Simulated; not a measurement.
An input:

```yaml
crystal:
  lattice:
    - [2.7417226258, 0.0, 0.0]
    - [0.0, 2.7417226258, 0.0]
    - [0.0, 0.0, 2.7417226258]
  atoms:
    - { symbol: Al, position: [0.0, 0.0, 0.0] }
hamiltonian:
  xc: r2scan
  pseudopotentials:
    kind: paw
    paw:
      Al: "pseudopotentials/Al.paw"
basis:
  ecutwfc: 500
  fft_grid_basis: typed
kpoints:
  mp_grid: { grid: [13, 13, 13], shift: [0, 0, 0] }
magnetization:
  spin_polarized: false
scf:
  occupations: { method: fermi_dirac, width: 0.1 }
  lower_state_search: "off"
output:
  stress: true
```

and its output:

```
Engine: dft, x86_64-unknown-linux-gnu
Pseudopotentials: kind: paw
Pseudopotential: Al, paw, valence charge 3, recommended cutoff 500 eV (meta_gga) 
Functional definition: r2SCAN
  parameter k0 = 0.174
  parameter k1 = 0.065
  parameter a1 = 4.9479
  exchange = r2scan_x(k0 = k0, k1 = k1, a1 = a1)
  correlation = r2scan_c
Crystal: 1 atoms, lattice volume = 20.610 Å³
Basis set: ecut = 500 eV, 485 PW (Γ), exchange–correlation on 80×80×80 points (64 copies of the dense FFT grid, shifted against one another)
Bands: 6, of which v1, the nominal top of the filled ones, is band 2 counted from 1 (1 counted from 0)
Symmetry: 48 space group operations
Space group: Pm-3m (ITA 221), of the structure as read, at distance tolerance 2.7e-5 Å
k-points: 84 of 2197
Non-local potential: Al, projectors of the file, l = 0: 2, l = 1: 2, l = 2: 1
PAW form: soft (Blöchl's): semilocal exchange-correlation on the pseudo side does not see the compensation charge
PAW frozen core: Al, regenerated for the run's functional (the file was generated under x = pbe(κ = 0.804, μ = 0.2195149727645171), c = pbe(β = 0.06672455060314922))
PAW one-centre angular grid: Al, 302 points (default); XC on 160 Gauss nodes
Initial density: superposition of atomic densities (neutral atoms: chi_scale 0, normalization atom), corrected by the library's trained network
Initial wavefunctions: pseudopotential atomic-orbital guess
Functional: x = r2scan, c = r2scan; τ floored in thin density (d = 2e-4 eV/Å³)
SCF iter   1: F=-539.952540 eV  HF=-539.943754 eV  |F-HF|=8.79e-3  |Δ(HF+E_count)|=         —  Δρ=3.57e-3  dr2=3.96e-3  dr2_τ=2.35e-3  ethr=1.77e-3  ⟨swp⟩=4.6  Hψ=4549  notcnv=0
SCF iter   2: F=-539.953480 eV  HF=-539.953272 eV  |F-HF|=2.09e-4  |Δ(HF+E_count)|=   9.52e-3  Δρ=1.90e-3  dr2=9.73e-4  dr2_τ=2.91e-6  ethr=1.32e-4  ⟨swp⟩=2.6  Hψ=1657  notcnv=0  defer=12
SCF iter   3: F=-539.953512 eV  HF=-539.953502 eV  |F-HF|=9.81e-6  |Δ(HF+E_count)|=   2.30e-4  Δρ=1.07e-4  dr2=1.94e-6  dr2_τ=9.29e-8  ethr=3.24e-5  ⟨swp⟩=1.9  Hψ=636  notcnv=0  defer=12
SCF iter   4: F=-539.953513 eV  HF=-539.953512 eV  |F-HF|=9.76e-7  |Δ(HF+E_count)|=   9.83e-6  Δρ=4.85e-5  dr2=3.87e-7  dr2_τ=3.90e-9  ethr=6.46e-8  ⟨swp⟩=2.0  Hψ=649  notcnv=0  defer=12
iter 5 did not close the SCF: its close was put off for the readings that it lacked (scf_convergence_deferred on its scf_iter line)
SCF iter   5: F=-539.953513 eV  HF=-539.953513 eV  |F-HF|=4.62e-9  |Δ(HF+E_count)|=   1.12e-6  Δρ=3.80e-6  dr2=2.12e-9  dr2_τ=1.39e-11  ethr=1.29e-8  ⟨swp⟩=2.0  Hψ=649  notcnv=0  defer=12
SCF iter   6: F=-539.953513 eV  HF=-539.953513 eV  |F-HF|=3.29e-11  |Δ(HF+E_count)|=   5.57e-9  Δρ=2.95e-7  dr2=1.56e-11  dr2_τ=3.51e-13  ethr=7.07e-11  ⟨swp⟩=1.5  Hψ=1452  notcnv=0
SCF 1 converged in 6 iterations: F = -539.953513 eV  dr2 = 1.56e-11
SCF converged after 6 iterations
Free energy (F): -539.953513 eV
Harris-Foulkes:  -539.953513 eV  (|F-HF|=3.29e-11)
Internal energy: -539.935717 eV  (E = F + TS)
E sigma→0 (E₀):  -539.944615 eV
Entropy (-TS):   -0.017796 eV (-17.796 meV/atom)
Fermi energy:    5.395790 eV
--- Per-component energies (eV) ---
  E_band       = 4.575263
  E_kinetic    = 20.867713
  E_local      = 4.247880  (includes V_loc(G=0)·N_el)
  E_nonlocal   = 10.188652
  E_hartree    = 0.445536
  E_xc         = -35.461905
  E_vxc        = -29.382304  (∫ρ·V_xc dr)
  E_paw        = -473.106245  (= ΣΔE_a)
  E_vpaw       = -3.421432  (= ΣTr[D̂ρ^β])
  E_aug_tail   = -0.000001  (compensation charges beyond the density's cutoff)
  E_vtau       = 1.183681  (kinetic-family band-sum trace: ∫τ·v_τ [+ j·A + Jᵃ·Aᵃ] dr)
  E_ewald      = -67.057239
  E_core_change = -0.060108  (= ΣΔE_core)
  E_smearing   = -0.017796  (= −TS)
  E_closure    = 0.000000  (closes the sum)
  Σ components = -539.953513   (vs F -539.953513, Δ=0.00e0)
--- Stress (GPa, compression-positive) ---
       -2.088412       0.000000       0.000000
       -0.000000      -2.088412      -0.000000
        0.000000       0.000000      -2.088412
  P = ⅓ Tr σ = -2.0884 GPa (-20.884 kbar)
```

Launched by

```sh
dft run input.yaml --threads 1 --pin off --max-ram 3584MiB --backend cpu --events-out ev --progress --plain --runs-dir out
```

On 1 thread of Intel(R) Xeon(R) Platinum 8259CL CPU @ 2.50GHz (Skylake/Cascade Lake) (shared host) this took about 2.7 s of wall time and 2.6 s of CPU time.
